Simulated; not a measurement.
# Computed properties of AlB2N3 (ordering on zincblende)

All numbers come from an electronic-structure code. Note: simulated data, non-magnetic, for a generated structure that need not be the stable one.

Structure: AlB2N3 as one 6-atom ordering (P3m1) on the zincblende lattice, at its r2SCAN minimum. The symmetry is P3m1 (No. 156, trigonal); conventional cell a = 2.750 Å, c = 6.761 Å, 7.38 Å³ an atom. B has 4 N at 1.52–1.68 Å; B has 4 N at 1.53–1.67 Å; Al has 4 N at 1.77–1.88 Å; N has 4 B at 1.53–1.68 Å; N has 3 B at 1.67 Å and 1 Al at 1.88 Å; N has 1 B at 1.52 Å and 3 Al at 1.77 Å.

```yaml
crystal:
  lattice:
    - [2.75046, 0.00000, 0.00000]
    - [-1.37523, 2.38197, 0.00000]
    - [0.00000, 0.00000, 6.76132]
  atoms:
    - { symbol: B, position: [0.00000, 0.00000, 0.99245] }
    - { symbol: B, position: [0.66667, 0.33333, 0.68647] }
    - { symbol: Al, position: [0.33333, 0.66667, 0.33134] }
    - { symbol: N, position: [0.66667, 0.33333, 0.91343] }
    - { symbol: N, position: [0.33333, 0.66667, 0.60895] }
    - { symbol: N, position: [0.00000, 0.00000, 0.21736] }
```

Relaxed lattice by functional, symmetry kept:
```json
{"functional": "PBE", "k mesh": "12×12×4", "a (Å)": "2.763", "c (Å)": "6.805", "volume (Å³/atom)": "7.50"}
{"functional": "r2SCAN", "k mesh": "12×12×4", "a (Å)": "2.750", "c (Å)": "6.761", "volume (Å³/atom)": "7.38"}
```

Band edges at fixed r2SCAN geometry:
```
 level   k mesh  gap (eV)      kind  edges  least direct gap (eV)
   PBE  12×12×4      3.12  indirect  Γ → M                   4.29
r2SCAN  12×12×4      3.68  indirect  Γ → M                   4.90
 HSE06    6×6×2      4.38  indirect  Γ → M                   5.70
  PBE0    6×6×2      5.13  indirect  Γ → M                   6.46
```
PBE: smearing of 0.02 eV; the others have fixed occupations.
Wave cutoffs: 420 eV, 500 eV (r2SCAN).

With HSE06 the valence top lies at Γ and the conduction bottom at M, 4.38 eV higher; the smallest vertical gap, at M, is 5.70 eV.

r2SCAN covers 44 % of the step from PBE to HSE06, while HSE06 needs about 2.7 times r2SCAN's cost (on a coarser mesh). All these functionals give a gap of the same kind, indirect.

The meshes of the hybrids are coarse, so their gaps aren't converged to the digits shown.

Wall-clock times with 6 atoms in the input: PBE band structure, 2.1 s; r2SCAN single point, 3.9 s; PBE0 single point, 11 s; HSE06 single point, 11 s; PBE relaxation, 11 s; r2SCAN relaxation, 17 s. They ran on 4 threads of Arm Neoverse V2. Launch command: `dft run input.yaml --threads 4 --pin off --max-ram 6451MiB --backend cpu --events-out ev --progress --plain --runs-dir out`. This isn't a like-for-like benchmark. The hosts were shared with other jobs. The program was a development build.
